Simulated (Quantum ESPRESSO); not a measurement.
# Zn2Ga (R-3m) in Quantum ESPRESSO: reference runs

Aim: a first look at Zn2Ga with PBE, on the cell as given.

All numbers are computed with Quantum ESPRESSO 7.5; they aren't measurements. Logs are shortened: lines on timing, memory, paths and dates and some standing lists are left out, and cuts for length are marked.

### Step 1. Starting point

Symmetry: R-3m, No. 166, trigonal system. The conventional cell has a = 3.292 Å, b = 3.292 Å, c = 15.496 Å, α = 90.00°, β = 90.00°, γ = 120.00°. Around Zn (site symmetry 3m) lie 3 Ga at 2.30 Å. Ga (site symmetry -3m) is surrounded by 6 Zn at 2.30 Å.

The cell was built by a generator and needn't be a form met in nature.

### Step 2. Single point, PBE

Contents of pw.in:

```
&CONTROL
  calculation = 'scf'
  prefix = 'pwscf'
  outdir = './tmp'
  pseudo_dir = './pseudo'
  tprnfor = .true.
  tstress = .true.
  disk_io = 'nowf'
/
&SYSTEM
  ibrav = 0
  nat = 3
  ntyp = 2
  ecutwfc = 70
  ecutrho = 560
  nbnd = 36
  occupations = 'smearing'
  smearing = 'fd'
  degauss = 0.00367493
/
&ELECTRONS
  conv_thr = 6d-10
  electron_maxstep = 120
  mixing_beta = 0.5
/
ATOMIC_SPECIES
Zn    65.3800 Zn_pbe_v1.uspp.F.UPF
Ga    69.7230 Ga.pbe-dn-kjpaw_psl.1.0.0.UPF
CELL_PARAMETERS angstrom
   1.6460325800    0.9503373500    5.1654775300
  -1.6460325800    0.9503373500    5.1654775300
   0.0000000000   -1.9006747000    5.1654775300
ATOMIC_POSITIONS crystal
Zn     0.2500000000    0.2500000000    0.2500000000
Zn     0.7500000000    0.7500000000    0.7500000000
Ga     0.0000000000    0.0000000000    0.0000000000
K_POINTS automatic
9 9 9 0 0 0
```

Potentials or basis: SSSP 1.3 efficiency PBE.

Started as:

```sh
OMP_NUM_THREADS=1 pw.x -in pw.in > pw.out
```

pw.out:

```text
This program is part of the open-source Quantum ESPRESSO suite
     for quantum simulation of materials; please cite
         "P. Giannozzi et al., J. Phys.:Condens. Matter 21 395502 (2009);
         "P. Giannozzi et al., J. Phys.:Condens. Matter 29 465901 (2017);
         "P. Giannozzi et al., J. Chem. Phys. 152 154105 (2020);
     in publications or presentations arising from this work. More details at

     file Ga.pbe-dn-kjpaw_psl.1.0.0.UPF: wavefunction(s)  4S renormalized
     Message from routine setup:
     using ibrav=0 with symmetry is DISCOURAGED, use correct ibrav instead

     G-vector sticks info
     --------------------
     sticks:   dense  smooth     PW     G-vecs:    dense   smooth      PW
     Sum        2761    1377    441                73285    25953    4625

     Using Slab Decomposition

     bravais-lattice index     =            0
     lattice parameter (alat)  =      10.4012  a.u.
     unit-cell volume          =     327.1708 (a.u.)^3
     number of atoms/cell      =            3
     number of atomic types    =            2
     number of electrons       =        53.00
     number of Kohn-Sham states=           36
     kinetic-energy cutoff     =      70.0000  Ry
     charge density cutoff     =     560.0000  Ry
     scf convergence threshold =      6.0E-10
     mixing beta               =       0.5000
     number of iterations used =            8  plain     mixing
     Exchange-correlation= SLA  PW   PBX  PBC
                           (   1   4   3   4   0   0   0)

     celldm(1)=  10.401174  celldm(2)=   0.000000  celldm(3)=   0.000000
     celldm(4)=   0.000000  celldm(5)=   0.000000  celldm(6)=   0.000000

     crystal axes: (cart. coord. in units of alat)
               a(1) = (   0.299058   0.172661   0.938484 )
               a(2) = (  -0.299058   0.172661   0.938484 )
               a(3) = (   0.000000  -0.345322   0.938484 )

     reciprocal axes: (cart. coord. in units 2 pi/alat)
               b(1) = (  1.671918  0.965283  0.355183 )
               b(2) = ( -1.671918  0.965283  0.355183 )
               b(3) = ( -0.000000 -1.930565  0.355183 )

     PseudoPot. # 1 for Zn read from file:
     Zn_pbe_v1.uspp.F.UPF
     Pseudo is Ultrasoft, Zval = 20.0
     Generated by new atomic code, or converted to UPF format
     Using radial grid of  943 points,  6 beta functions with:
                l(1) =   0
                l(2) =   0
                l(3) =   1
                l(4) =   1
                l(5) =   2
                l(6) =   2
     Q(r) pseudized with  8 coefficients,  rinner =    1.100   1.100   1.100
                                                       1.100   1.100

     PseudoPot. # 2 for Ga read from file:
     Ga.pbe-dn-kjpaw_psl.1.0.0.UPF
     Pseudo is Projector augmented-wave + core cor, Zval = 13.0
     Generated using "atomic" code by A. Dal Corso  v.5.1
     Shape of augmentation charge: PSQ
     Using radial grid of 1205 points,  6 beta functions with:
                l(1) =   0
                l(2) =   0
                l(3) =   1
                l(4) =   1
                l(5) =   2
                l(6) =   2
     Q(r) pseudized with 0 coefficients

     atomic species   valence    mass     pseudopotential
     Zn               20.00    65.38000     Zn( 1.00)
     Ga               13.00    69.72300     Ga( 1.00)

     12 Sym. Ops., with inversion, found

   Cartesian axes

     site n.     atom                  positions (alat units)
         1        Zn     tau(   1) = (   0.0000000   0.0000000   0.7038632  )
         2        Zn     tau(   2) = (   0.0000000   0.0000000   2.1115896  )
         3        Ga     tau(   3) = (   0.0000000   0.0000000   0.0000000  )

     number of k points=    85  Fermi-Dirac smearing, width (Ry)=  0.0037
                       cart. coord. in units 2pi/alat
        k(    1) = (   0.0000000   0.0000000   0.0000000), wk =   0.0027435
        k(    2) = (  -0.0000000  -0.2145072   0.0394647), wk =   0.0164609
        k(    3) = (  -0.0000000  -0.4290145   0.0789295), wk =   0.0164609
        k(    4) = (  -0.0000000  -0.6435217   0.1183942), wk =   0.0164609
        k(    5) = (  -0.0000000  -0.8580289   0.1578590), wk =   0.0164609
        k(    6) = (  -0.1857687  -0.1072536   0.0789295), wk =   0.0164609
[... 77 lines left out ...]
        k(   84) = (  -0.0000000  -0.0000000   0.4735769), wk =   0.0054870
        k(   85) = (   0.0000000   1.7160578   0.1578590), wk =   0.0164609

     Dense  grid:    73285 G-vectors     FFT dimensions: (  80,  80,  80)

     Smooth grid:    25953 G-vectors     FFT dimensions: (  60,  60,  60)

     Initial potential from superposition of free atoms

     starting charge      52.9968, renormalised to      53.0000
     Starting wfcs are   35 randomized atomic wfcs +    1 random wfcs

     Self-consistent Calculation

     iteration #  1     ecut=    70.00 Ry     beta= 0.50
     Davidson diagonalization with overlap
     ethr =  1.00E-02,  avg # of iterations =  6.5

     Threshold (ethr) on eigenvalues was too large:
     Diagonalizing with lowered threshold

     Davidson diagonalization with overlap
     ethr =  3.36E-04,  avg # of iterations =  5.0

     total energy              =   -1200.79282777 Ry
     estimated scf accuracy    <       0.18285671 Ry

     iteration #  2     ecut=    70.00 Ry     beta= 0.50
     Davidson diagonalization with overlap
     ethr =  3.45E-04,  avg # of iterations =  2.1

     total energy              =   -1200.84762170 Ry
     estimated scf accuracy    <       0.10349832 Ry

     iteration #  3     ecut=    70.00 Ry     beta= 0.50
     Davidson diagonalization with overlap
     ethr =  1.95E-04,  avg # of iterations =  2.2

     total energy              =   -1200.86631711 Ry
     estimated scf accuracy    <       0.00202463 Ry

     iteration #  4     ecut=    70.00 Ry     beta= 0.50
     Davidson diagonalization with overlap
     c_bands:  1 eigenvalues not converged
     c_bands:  1 eigenvalues not converged
     ethr =  3.82E-06,  avg # of iterations =  8.7

     total energy              =   -1200.86828423 Ry
     estimated scf accuracy    <       0.00235795 Ry

     iteration #  5     ecut=    70.00 Ry     beta= 0.50
     Davidson diagonalization with overlap
     ethr =  3.82E-06,  avg # of iterations =  1.1

     total energy              =   -1200.86812469 Ry
     estimated scf accuracy    <       0.00174857 Ry

     iteration #  6     ecut=    70.00 Ry     beta= 0.50
     Davidson diagonalization with overlap
     ethr =  3.30E-06,  avg # of iterations =  2.8

     total energy              =   -1200.86824214 Ry
     estimated scf accuracy    <       0.00018215 Ry

     iteration #  7     ecut=    70.00 Ry     beta= 0.50
     Davidson diagonalization with overlap
     ethr =  3.44E-07,  avg # of iterations =  4.2

     total energy              =   -1200.86826678 Ry
     estimated scf accuracy    <       0.00001075 Ry

     iteration #  8     ecut=    70.00 Ry     beta= 0.50
     Davidson diagonalization with overlap
     ethr =  2.03E-08,  avg # of iterations =  5.0

     total energy              =   -1200.86826674 Ry
     estimated scf accuracy    <       0.00003033 Ry
[... 19 lines left out ...]
     total energy              =   -1200.86827266 Ry
     estimated scf accuracy    <       0.00000001 Ry

     iteration # 12     ecut=    70.00 Ry     beta= 0.50
     Davidson diagonalization with overlap
     ethr =  1.92E-11,  avg # of iterations =  6.1

     total energy              =   -1200.86827269 Ry
     estimated scf accuracy    <       0.00000005 Ry

     iteration # 13     ecut=    70.00 Ry     beta= 0.50
     Davidson diagonalization with overlap
     ethr =  1.92E-11,  avg # of iterations =  5.0

     total energy              =   -1200.86827270 Ry
     estimated scf accuracy    <          1.0E-09 Ry

     iteration # 14     ecut=    70.00 Ry     beta= 0.50
     Davidson diagonalization with overlap
     ethr =  1.95E-12,  avg # of iterations =  4.9

     End of self-consistent calculation

          k = 0.0000 0.0000 0.0000 (  3235 PWs)   bands (ev):

  -114.5815-114.5813 -68.7404 -68.7376 -68.7352 -68.7352 -68.7347 -68.7347
    -3.3620  -3.3620  -3.2486  -3.2005  -3.2005   0.4829   3.9277   4.2371
     4.2371   4.4305   4.4305   4.4716   4.6022   4.6022   4.6852   4.6852
     7.7625   8.6811  18.1289  18.1289  20.0614  20.0614  22.0739  22.4066
    23.5969  23.8927  23.8927  25.6246

          k =-0.0000-0.2145 0.0395 (  3240 PWs)   bands (ev):

  -114.5815-114.5813 -68.7404 -68.7377 -68.7354 -68.7352 -68.7349 -68.7347
    -3.3655  -3.3505  -3.2356  -3.2076  -3.1956   0.6971   3.9949   4.2118
     4.2573   4.4190   4.4452   4.4829   4.5675   4.6061   4.6561   4.6822
     7.8062   9.1146  15.9952  17.1431  19.1641  20.5418  20.9549  22.3226
    23.5262  24.1961  24.5437  25.4904

          k =-0.0000-0.4290 0.0789 (  3234 PWs)   bands (ev):

  -114.5815-114.5813 -68.7401 -68.7379 -68.7357 -68.7353 -68.7353 -68.7349
    -3.3771  -3.3254  -3.2375  -3.1896  -3.1788   1.3189   4.1184   4.1706
     4.2953   4.3937   4.4800   4.4864   4.5418   4.6111   4.6266   4.6752
     8.1219  10.2159  12.8322  15.8263  16.9194  19.4366  19.8619  21.5224
    23.1217  24.5189  25.1627  26.4398

          k =-0.0000-0.6435 0.1184 (  3235 PWs)   bands (ev):

  -114.5814-114.5813 -68.7397 -68.7383 -68.7361 -68.7358 -68.7354 -68.7351
    -3.3925  -3.3047  -3.2613  -3.1510  -3.1479   2.2225   4.0705   4.2032
     4.3115   4.3591   4.4748   4.5400   4.5439   4.6675   4.6709   4.8140
     8.8278   9.9516  11.7822  14.4847  14.8482  18.5966  18.9566  19.5492
    21.2025  25.0080  27.4599  28.2622
[... 547 lines left out ...]
  -114.5814-114.5814 -68.7394 -68.7389 -68.7360 -68.7357 -68.7355 -68.7349
    -3.3932  -3.3049  -3.2615  -3.1509  -3.1476   2.3721   3.9851   4.2450
     4.2548   4.2881   4.5710   4.5965   4.6532   4.6593   4.7058   4.9855
     7.0280   9.8311  14.4188  14.5812  15.7065  18.0265  18.5778  20.6480
    20.7852  22.9772  24.0000  25.4206

          k = 1.1146 0.4290-0.1973 (  3224 PWs)   bands (ev):

  -114.5814-114.5814 -68.7393 -68.7389 -68.7361 -68.7358 -68.7356 -68.7351
    -3.3875  -3.3048  -3.2619  -3.1574  -3.1218   2.8098   3.9636   4.1762
     4.2609   4.3112   4.5422   4.6332   4.6506   4.6772   4.7167   5.4705
     7.8977   8.6779  12.4643  13.8448  16.1180  18.2658  18.7099  19.3729
    20.5135  22.1411  24.8596  27.0404

          k = 0.9288 0.5363-0.1579 (  3239 PWs)   bands (ev):

  -114.5814-114.5814 -68.7393 -68.7388 -68.7363 -68.7360 -68.7356 -68.7350
    -3.4035  -3.2956  -3.2770  -3.1280  -3.1207   2.9837   3.8720   4.2183
     4.2336   4.2459   4.6208   4.6470   4.6920   4.7032   4.7156   5.9114
     7.3456   8.5584  12.6615  13.9533  15.3057  17.7871  18.9134  19.7916
    20.4487  22.0292  24.5320  25.9280

          k = 0.0000-0.0000 0.3552 (  3236 PWs)   bands (ev):

  -114.5815-114.5814 -68.7398 -68.7383 -68.7351 -68.7351 -68.7348 -68.7348
    -3.3621  -3.3621  -3.2490  -3.2006  -3.2006   0.7274   3.9160   4.2764
     4.2764   4.4326   4.4724   4.4724   4.5677   4.5677   4.6353   4.6353
     5.5434  12.5136  17.9063  17.9063  18.1395  20.3889  20.3889  22.3446
    23.2563  23.8165  23.8165  25.1739

          k = 0.0000-0.2145 0.3946 (  3249 PWs)   bands (ev):

  -114.5814-114.5814 -68.7396 -68.7385 -68.7353 -68.7350 -68.7349 -68.7349
    -3.3659  -3.3506  -3.2360  -3.2078  -3.1957   0.9629   4.0177   4.2707
     4.2881   4.3986   4.4730   4.5018   4.5233   4.5789   4.6193   4.6374
     5.5766  13.2712  15.7432  16.9904  17.6924  19.7276  21.1403  22.4870
    22.9627  23.1418  23.5577  24.5162

          k = 0.0000 1.5016 0.0789 (  3232 PWs)   bands (ev):

  -114.5814-114.5814 -68.7394 -68.7388 -68.7357 -68.7352 -68.7352 -68.7350
    -3.3779  -3.3255  -3.2379  -3.1897  -3.1788   1.5623   4.1856   4.2257
     4.3007   4.3396   4.4508   4.5496   4.5619   4.5686   4.6545   4.6897
     6.0243  12.5906  14.5055  15.6094  17.4910  18.2116  19.5078  20.6970
    21.5178  22.8426  24.4493  26.0596

          k = 0.0000 1.2870 0.1184 (  3230 PWs)   bands (ev):

  -114.5814-114.5814 -68.7392 -68.7390 -68.7360 -68.7357 -68.7354 -68.7350
    -3.3933  -3.3049  -3.2616  -3.1509  -3.1477   2.3735   4.0402   4.2479
     4.2712   4.2727   4.5343   4.6059   4.6473   4.6478   4.6802   4.9879
     7.0188   9.7354  14.5434  15.1590  16.2164  17.1646  18.3209  20.0380
    20.3436  22.2137  25.1160  26.5964

          k =-0.1858-0.1073 0.4341 (  3258 PWs)   bands (ev):

  -114.5814-114.5814 -68.7395 -68.7387 -68.7352 -68.7352 -68.7351 -68.7348
    -3.3658  -3.3507  -3.2359  -3.2079  -3.1956   0.9904   4.0143   4.2552
     4.3055   4.4098   4.4574   4.4943   4.5318   4.5558   4.6275   4.6580
     5.4594  13.7798  15.8675  16.8232  17.1441  19.5319  21.2023  21.5518
    23.6717  23.7001  24.5434  25.2260
[... 19 lines left out ...]
  -114.5814-114.5814 -68.7393 -68.7390 -68.7356 -68.7353 -68.7353 -68.7349
    -3.3779  -3.3256  -3.2378  -3.1898  -3.1788   1.5871   4.1433   4.2367
     4.3012   4.3527   4.4486   4.5373   4.5514   4.5747   4.6756   4.7338
     5.8890  12.6607  15.2832  15.4848  16.7385  17.7823  19.2147  21.4109
    22.3037  23.6499  24.0196  25.6491

          k =-0.0000-0.0000 0.4736 (  3233 PWs)   bands (ev):

  -114.5814-114.5814 -68.7394 -68.7388 -68.7350 -68.7350 -68.7348 -68.7348
    -3.3621  -3.3621  -3.2491  -3.2006  -3.2006   0.8120   3.9012   4.2903
     4.2903   4.4156   4.4864   4.4864   4.5632   4.5632   4.6111   4.6111
     5.2168  14.0526  16.4198  17.8524  17.8524  20.4606  20.4606  22.3298
    23.1919  23.9599  23.9599  25.4799

          k = 0.0000 1.7161 0.1579 (  3248 PWs)   bands (ev):

  -114.5814-114.5814 -68.7393 -68.7389 -68.7352 -68.7351 -68.7350 -68.7349
    -3.3659  -3.3507  -3.2360  -3.2078  -3.1956   1.0206   4.0197   4.2708
     4.3023   4.3965   4.4572   4.5102   4.5378   4.5421   4.6340   4.6370
     5.3387  14.6194  15.7937  16.2291  16.8809  19.6872  21.4706  21.7650
    23.1779  23.5649  23.8503  24.8768

     the Fermi energy is    12.3553 ev

!    total energy              =   -1200.86827270 Ry
     estimated scf accuracy    <          3.6E-11 Ry
     smearing contrib. (-TS)   =      -0.00057072 Ry
     internal energy E=F+TS    =   -1200.86770198 Ry

     The total energy is F=E-TS. E is the sum of the following terms:
     one-electron contribution =    -887.79095455 Ry
     hartree contribution      =     471.72830641 Ry
     xc contribution           =    -122.74179265 Ry
     ewald contribution        =    -550.69090433 Ry
     one-center paw contrib.   =    -111.37235686 Ry

     convergence has been achieved in  14 iterations

     Forces acting on atoms (cartesian axes, Ry/au):

     atom    1 type  1   force =     0.00000000   -0.00000000   -0.14027447
     atom    2 type  1   force =     0.00000000    0.00000000    0.14027447
     atom    3 type  2   force =    -0.00000000    0.00000000    0.00000000

     Total force =     0.198378     Total SCF correction =     0.000005

     Computing stress (Cartesian axis) and pressure

          total   stress  (Ry/bohr**3)                   (kbar)     P=      256.55
   0.00182398   0.00000000   0.00000000          268.32        0.00        0.00
   0.00000000   0.00182398  -0.00000000            0.00      268.32       -0.00
  -0.00000000   0.00000000   0.00158411           -0.00        0.00      233.03

=------------------------------------------------------------------------------=
   JOB DONE.
=------------------------------------------------------------------------------=
```

Wall time 6.9 min (1 thread of AMD EPYC 7R13 (Zen 3), shared host); peak memory 0.46 GiB.

Results:

```
Free energy            : -16338.6452 eV
Pressure               : 25.7 GPa
Largest force          : 3.607 eV/Å
Band gap on the k mesh : none (metal or under the smearing width)
```

Forces on the atoms (eV/Å):
```
Zn   0.000  0.000 -3.607
Zn   0.000  0.000  3.607
Ga   0.000  0.000  0.000
```

Levels at points of the mesh, in eV from the Fermi level:
| k point | band 22 | band 23 | band 24 | band 25 | band 26 | band 27 | band 28 | band 29 | band 30 | band 31 |
| --- | --- | --- | --- | --- | --- | --- | --- | --- | --- | --- |
| (0.00, 0.00, 0.00) | -7.75 | -7.67 | -7.67 | -4.59 | -3.67 | 5.77 | 5.77 | 7.71 | 7.71 | 9.72 |

Caveat: so large a pressure means that the cell lies far from this level's equilibrium, or that cutoff or potentials fall short; forces of over 1 eV/Å show positions far from the minimum, so gaps and moduli don't describe the material at rest.
